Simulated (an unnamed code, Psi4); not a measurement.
## A small benchmark: atomisation enthalpy at 298 K

8 molecules with nitrogen; the atomisation enthalpy at 298 K in kJ/mol, computed less measured. Shapes, held fixed at every level: PBE0-D4/def2-TZVP. Flexible molecules stand in one conformer, not always the lowest. Thermal terms are harmonic and unscaled (PBE0-D4/def2-TZVP); the spin-orbit lowering of the free atoms is taken from their spectra. Programs: unnamed code, Psi4 1.11. Measured values: Active Thermochemical Tables, CRC Handbook of Chemistry and Physics, NIST-JANAF tables.

Levels: A = HF/STO-3G; B = SPW92/def2-TZVPP; C = BHLYP-D4/def2-TZVPP; D = B2PLYP/def2-TZVPP.

```tsv
molecule	from tabulated heats	A	B	C	D
NOF (SMILES O=NF)	867	-910	+366	-138	+16
N2H (dinitrogen monohydride)	913	-725	+227	-62	+7
HOCN (cyanic acid)	1671	-880	+354	-126	-9
NH3 (ammonia)	1172	-368	+158	-36	-10
N2H3 (hydrazinyl radical)	1374	-653	+297	-48	+1
C2H3N (SMILES [C-]#[N+]C)	2397	-610	+359	-102	-25
CH3NO (formamide)	2286	-903	+424	-112	-17
CH4N2O (SMILES NC(N)=O)	3029	-1294	+579	-148	-30
```

Problem. Which level does best on this set, which worst, and which err to one side?

Solution. 
| level | kind | mean error | mean absolute error | worst case |
| --- | --- | --- | --- | --- |
| HF/STO-3G | Hartree–Fock | -792.9 | 792.9 | CH4N2O |
| SPW92/def2-TZVPP | LDA | +345.5 | 345.5 | CH4N2O |
| BHLYP-D4/def2-TZVPP | global hybrid | -96.5 | 96.5 | CH4N2O |
| B2PLYP/def2-TZVPP | double hybrid | -8.4 | 14.4 | CH4N2O |

On this set B2PLYP/def2-TZVPP has the smallest mean absolute error and HF/STO-3G the largest. HF/STO-3G is too low in 8 of 8; SPW92/def2-TZVPP is too high in 8 of 8; BHLYP-D4/def2-TZVPP is too low in 8 of 8. Heats of the atoms come from ATcT where it has them. The levels differ in basis as well as in method. The tabulated values of NOF, C2H3N, CH4N2O are in doubt (older tables, estimates, or at odds with other calculations) and kept here. Over the 5 molecules whose values aren't doubted the mean absolute errors are A 705.8; B 292.0; C 76.8; D 8.8. Where a negative error exceeds the measured value, the molecule comes out unbound. Hartree–Fock lacks correlation and underbinds. Spin contamination: N2H (⟨S²⟩ up to 0.92). Open shells run unrestricted. The set is small.

Timing: runs on various AMD EPYC, Arm Neoverse and Intel Xeon processors. For example: BHLYP-D4/def2-TZVPP single point in the unnamed code (8 runs, 3 to 8 atoms), 0.4 to 1.6 s each on 2 to 4 threads; PBE0-D4/def2-TZVP vibrational analysis in the unnamed code (8 runs, 3 to 8 atoms), 7 to 42 s each on 2 to 4 threads. Each time covers all that its run computed. The hosts were shared with other jobs. The unnamed code was a development build.
